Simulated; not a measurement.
BaS in the zincblende structure, relaxed with r2SCAN, was run under altered settings. All numbers are computed, without spin polarisation but where a row says otherwise.

```xyz
2
Lattice="0.0000 3.5194 3.5194 3.5194 0.0000 3.5194 3.5194 3.5194 0.0000" Properties=species:S:1:pos:R:3 pbc="T T T"
Ba    0.0000    0.0000    0.0000
S     1.7597    1.7597    1.7597
```

The base run's other keys:
```yaml
kpoints:
  mp_grid: { grid: [4, 4, 4] }
hamiltonian:
  xc: pbesol
scf:
  occupations: { method: fixed }
  n_extra_bands: 4
```

It takes 6 iterations with 1687 plane waves at 420 eV and 8 k points, and leaves a mean stress of -1.20 GPa. The gap over this mesh is 2.618 eV. It ran on 4 threads of Arm Neoverse N1 (shared host).

Outcomes, with energy and stress as changes against the base:

| setting | outcome | ΔF (meV/atom) | Δ mean stress (GPa) | gap on the mesh (eV) | iterations | wall time |
| --- | --- | --- | --- | --- | --- | --- |
| scf.n_extra_bands: 24 | converged | 0.0 | 0.00 | 2.618 | 7 | 1.3 s |
| scf.eigensolver.kind: dense | cut off | – | – | – | 5 | 60 s |
| scf.occupations: methfessel_paxton 0.05 | converged | 0.0 | 0.00 | 2.618 | 6 | 0.93 s |
| scf.convergence.dr2_threshold: 0.0001 | converged, warned | 0.0 | 0.0 | 2.618 | 6 | 0.97 s |
| basis.xc_grid: 1 | converged | 0.0 | 0.00 | 2.618 | 6 | 0.92 s |
| scf.occupations: gaussian 0.5 | converged | 0.0 | 0.00 | 2.618 | 6 | 0.91 s |
| basis.ecutwfc: 200 | converged, warned | +410 | +0.26 | 2.657 | 6 | 0.54 s |
| scf.mixing.beta: 1.0 | converged | 0.0 | 0.00 | 2.618 | 6 | 0.91 s |
| accuracy: high | converged | 0.0 | 0.00 | 2.618 | 8 | 1.1 s |
| scf.occupations: fermi_dirac 0.05 | converged | 0.0 | 0.00 | 2.618 | 6 | 0.92 s |
| basis.xc_grid: 3 | converged | 0.0 | 0.00 | 2.618 | 6 | 0.99 s |
| basis.ecutwfc: 900 | converged | -0.2 | 0.00 | 2.618 | 6 | 1.5 s |
| hamiltonian.xc: pw91 | refused | – | – | – | – | 0.03 s |

A dash marks a value that wasn't obtained or can't be compared. «Cut off» means the job's short time limit, which needn't be the setting's fault. Stress is positive in compression. The base took 0.92 s.

- scf.eigensolver.kind: dense. The run had no result when its short time limit came, after 5 iterations (the base needs 6). Error: SIGTERM received: cancelled by the caller after 5 completed SCF iterations
- scf.convergence.dr2_threshold: 0.0001. It converges in 6 iterations, as the base does. Even so loose a threshold leaves the results unchanged here, which can't be counted on. Warned: force scf threshold loose, stress scf threshold loose.
- basis.ecutwfc: 200. 537 plane waves in place of 1687. The free energy moves by +410 meV an atom, the mean stress by +0.26 GPa and the gap on the mesh by +0.039 eV (to 2.657). The basis is too small: these are errors of the cutoff. Warned: cutoff below recommended.
- hamiltonian.xc: pw91. It is rejected at once. Error: YAML parse error: line 12 column 7: hamiltonian.xc: unknown variant `pw91`, expected one of […]

Within 1 meV an atom, 0.1 GPa and 0.005 eV of the base stay: scf.n_extra_bands: 24; scf.occupations: methfessel_paxton 0.05; scf.convergence.dr2_threshold: 0.0001; basis.xc_grid: 1; scf.occupations: gaussian 0.5; scf.mixing.beta: 1.0; accuracy: high; scf.occupations: fermi_dirac 0.05; basis.xc_grid: 3; basis.ecutwfc: 900.

The runs are scalar-relativistic, without spin-orbit coupling.
